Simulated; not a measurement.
Theory: DFT PBE, scalar-relativistic, plane waves, PAW. Several structures of Hf3Cl were relaxed, and the powder pattern of one of them was computed from 10° to 70° in 2θ (λ = 1.5406 Å; lines under 1 % are left out).

Cu Kα1 powder pattern (kinematic, no thermal factors).
```csv
2θ (°),relative intensity
21.94,14
25.38,7
36.20,100
42.73,8
44.74,2
52.13,18
57.22,4
58.85,3
65.12,37
69.62,3
```

Question: Which structure gives it?
A. Space group Fm-3m (No. 225), cubic, a = 7.012 Å. Hf on a site of symmetry -43m is surrounded by 4 Cl at 3.04 Å, 4 Hf at 3.04 Å and 6 Hf at 3.51 Å; Hf on a site of symmetry m-3m has 8 Hf at 3.04 Å and 6 Cl at 3.51 Å; Cl is surrounded by 8 Hf at 3.04 Å and 6 Hf at 3.51 Å.
B. Space group P6/mmm (No. 191), hexagonal, a = 4.966 Å, c = 4.617 Å. Hf on a site of symmetry 6/mmm has 2 Cl at 2.31 Å and 12 Hf at 3.68 Å; Hf on a site of symmetry -6m2 has 3 Hf at 2.87 Å, 3 Cl at 2.87 Å and 6 Hf at 3.68 Å; Cl has 2 Hf at 2.31 Å and 6 Hf at 2.87 Å.
C. Space group Pm-3m (No. 221), cubic, a = 4.756 Å. Hf is surrounded by 2 Cl at 2.38 Å and 8 Hf at 3.36 Å; around Cl lie 6 Hf at 2.38 Å.

Answer: A. Its strongest line, at 2θ = 36.20°, has d = λ/(2 sin θ) = 2.479 Å and is the (2 2 0) reflection of the conventional Fm-3m cell with a = 7.012 Å. The others have their strongest lines at 28.3° (B); 32.6° (C).

The cells needn't be stable.
